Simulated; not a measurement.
# Two states of Sr2Ni2O3

```
CELL_PARAMETERS angstrom
3.56683 0.00830 0.00772
1.76446 -8.18792 -0.01827
-0.00844 -0.01059 -3.92877
ATOMIC_POSITIONS crystal
Sr 0.31767 0.34417 0.74964
Sr 0.64470 0.65788 0.26418
Ni 0.09144 0.87782 0.73294
Ni 0.89910 0.09743 0.20326
O 0.96386 0.10212 0.75204
O 0.09175 0.89460 0.21270
O 0.79783 0.34353 0.27662
```

Single point with PBE, with U_eff = 6.12 eV on Ni d (all-electron-ortho-atomic projectors). Cutoff 420 eV, PAW datasets, 5×3×5 (shifted by 0.5, 0, 0 steps) k mesh, gaussian filling (width 0.268 eV).

State A: Ni3 up (collinear spin). State B: no moments (no spin polarisation).

Q: Compare the two self-consistent states.

A: State A is lower by 64.4 meV an atom at zero smearing.

```json
{"state": "A", "free energy (meV/atom)": "0.0", "largest moment in a small sphere (μB)": "0.71", "net moment (μB/cell)": "0.50", "gap on mesh (eV)": "metal", "pressure (GPa)": "5.9", "largest force (eV/Å)": "5.13"}
{"state": "B", "free energy (meV/atom)": "64.4", "largest moment in a small sphere (μB)": "0.00", "net moment (μB/cell)": "0.00", "gap on mesh (eV)": "0.06 (under the smearing)", "pressure (GPa)": "3.3", "largest force (eV/Å)": "5.06"}
```

Origin: a cell with a point defect, so it need not be a known compound. Caveats: another magnetic order, which this cell may not hold, can open a gap; the k mesh is coarse if the cell is a metal; atoms or cell far from equilibrium; wide smearing.

Of two timed runs behind this (inputs of 7 atoms), the shorter needed 18 s of wall time and the longer 1.7 min, on one thread (processor not recorded). The program was a development build.
